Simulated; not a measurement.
# KErS2 (NaFeO2-type structure, lowered slightly to C2/m when read at 0.01 Å)

Level of theory: DFT, PBE+U (U_eff = 6 eV on Er 4f), scalar-relativistic, collinear spin; plane waves to 420 eV with PAW datasets, Γ-centred 8×8×8 mesh, 0.05 eV Gaussian smearing. The datasets are the program's generated set soft_2.

```xyz
4
Lattice="2.0171 1.1544 7.3515 -2.0067 1.1586 7.3480 0.0088 -2.3241 7.3515" Properties=species:S:1:pos:R:3 pbc="T T T"
K     0.0096   -0.0055   11.0255
Er    0.0000    0.0000    0.0000
S     0.0026   -0.0015    5.8790
S     0.0166   -0.0096   16.1720
```

The compound is reported in the structure type of the start.

Magnetic state: ferromagnetic, site spin moments Er 2.99 μB.

Path: Γ–C | C2–Y2–Γ–M2–D | D2–A–Γ | L2–Γ–V2, with Γ = (0.000, 0.000, 0.000), C = (0.341, 0.000, -0.341), C2 = (-0.341, 0.000, -0.659), Y2 = (-0.500, 0.000, -0.500), M2 = (0.000, 0.500, 0.000), D = (0.184, 0.500, -0.184), D2 = (0.816, 0.500, 0.184), A = (0.500, 0.500, 0.500), L2 = (0.500, 0.500, 0.000), V2 = (0.000, 0.000, -0.500) in reciprocal vectors of the calculation's cell.

Task: Is it a metal or an insulator, and if it has a gap, where are the band edges on this path?

Result: An insulator with a gap of 1.84 eV on the path, the valence band topping at Γ and the conduction band bottoming at M2; the smallest direct gap is 1.94 eV.

Bands as a text map, energy in eV from the Fermi level (dashes), each leg drawn with the same width, + spin up, o spin down, # both:
```
  5.57 | o   o #############o o   ## #+#####+++####o # #oo##+   ####o o   ## #+##
  5.14 | + o###++++++##########o # o#+o    +####++##oo######oo  #######o o o#+o  
  4.71 |######+       +###### +########ooooo##    o##+# #ooo######### +########oo
  4.29 | ####oo     oo####+o ##+ +#+oo######oo  oo++#o # +++    ##+o ##+ +#+oo###
  3.86 |  ## +######++++++##o#     ##++###++######   ######     ++##o#     ##++##
  3.43 | oo  o++++         +#o#   oo#        +++++o   +    #       +#o#   #o#    
  3.00 |o##o###ooo           +##o##+         o##oo+o oo#oooo##oo     +##o##+     
  2.57 |#+++   +++#o         o#####o       o#+  ++#####+++++++##     o#####o     
  2.14 |           +o      o#+     +##ooooo+                       o#+     +##ooo
  1.71 |            +#oo o#+          +++++                      o#+          +++
  1.29 |o             ++#+    ooooo                     oooooooo#+     ooo       
  0.86 |ooooooooooooooooooooooooooooooooooooooooooooooooooooooooooooooooooooooooo
  0.43 |                                                                         
  0.00 |-------------------------------------------------------------------------
 -0.43 |                                                                         
 -0.86 |##                     ###+                     +#######       ###       
 -1.29 |####                #########               +###ooooo###    #########    
 -1.71 |  +###     ##########       o######       ##o###  +##   ##### o      ####
 -2.14 |  oo##########     o #     # oo###############  ##o          #     #   ##
 -2.57 |######     ###########################    o##############################
 -3.00 |  ####################     ###############+   #+        ######     ######
 -3.43 |   ## o###         o#o      ##       +############         o#o      ##   
 -3.86 |###  #+   ###     #+ +######  ##oo####            ######  #+ +######  ##o
 -4.29 |             #####              ++                      ##              +
 -4.71 |                                                                         
 -5.14 |                                                                         
 -5.57 |                                                                         
 -6.00 |                                                                         
        Γ      CC       Y       Γ       M       DD      A      ΓL       Γ       V
```

Formal charges K⁺, Er³⁺, S²⁻ leave Er³⁺ with an open 4f¹¹ shell. A part-filled shell gives a gap only if something splits it: here the Hubbard U pushes the occupied f orbitals down and the empty ones up, perhaps past the metal's d band, and the gap is 1.84 eV.

Within 0.6 eV of the edges the projected states are 93 % S 3p at the top of the valence band and 97 % Er 4f at the bottom of the conduction band. The lowest excitation takes an electron from S to Er, the pattern of a charge-transfer insulator.

It ran for 2.2 min on 2 threads of Arm Neoverse V2, on a shared host, peak memory 1.7 GiB.

With a Hubbard U or exact exchange the result depends on the state in which the open shell ends, and a lower one can't be excluded. For elements this heavy, spin–orbit coupling would shift levels and gaps; it isn't included here. Site moments are of spin, integrated over atomic spheres. Only parallel moments were tried, so the real magnetic order may be another.

The open shells may stand above their lowest state, and forces and pressures are less sure for it.
